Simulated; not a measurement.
# LiPb: zone-centre modes

These are results of DFT PBE, scalar-relativistic, plane waves, PAW, not measurements. Settings: 420 eV plane-wave cutoff, Γ-centred 14×14×10 mesh, Gaussian smearing of 0.10 eV. No spin polarisation. Phonons by linear response, acoustic sum rule imposed.

Relaxed structure:
```
CELL_PARAMETERS angstrom
2.52049 -2.52191 0.04908
2.52049 2.52191 0.04908
-0.06971 0.00000 3.58289
ATOMIC_POSITIONS crystal
Li 0.53566 0.46434 0.50000
Pb 0.03566 0.96434 0.00000
```

The structure comes from a generated guess, relaxed at this level; another structure or a mixture of phases may lie lower. In a metal, frequencies depend on the k mesh and the smearing, soft modes most. Spin–orbit coupling is left out, which matters for heavy elements.

(1) Is this structure stable against zone-centre distortions?

(2) List the optical modes at Γ (i marks imaginary ones).

Results:

(1) Yes, at Γ: no optical mode is imaginary. Strains and other wave vectors aren't tested by this run.

(2)
| frequency (cm⁻¹) | degeneracy |
| --- | --- |
| 240 | 1 |
| 240 | 1 |
| 242 | 1 |

Time and hardware: the PBE phonon run behind this needed 30 s on 3 threads of Intel Xeon 6975P-C (Granite Rapids), with a peak memory of 1.2 GiB. Launch command: `dft run input.yaml --threads 3 --pin off --max-ram 7680MiB --backend cpu --events-out ev --progress --plain --runs-dir out`. The host was shared, and the program was a development build.
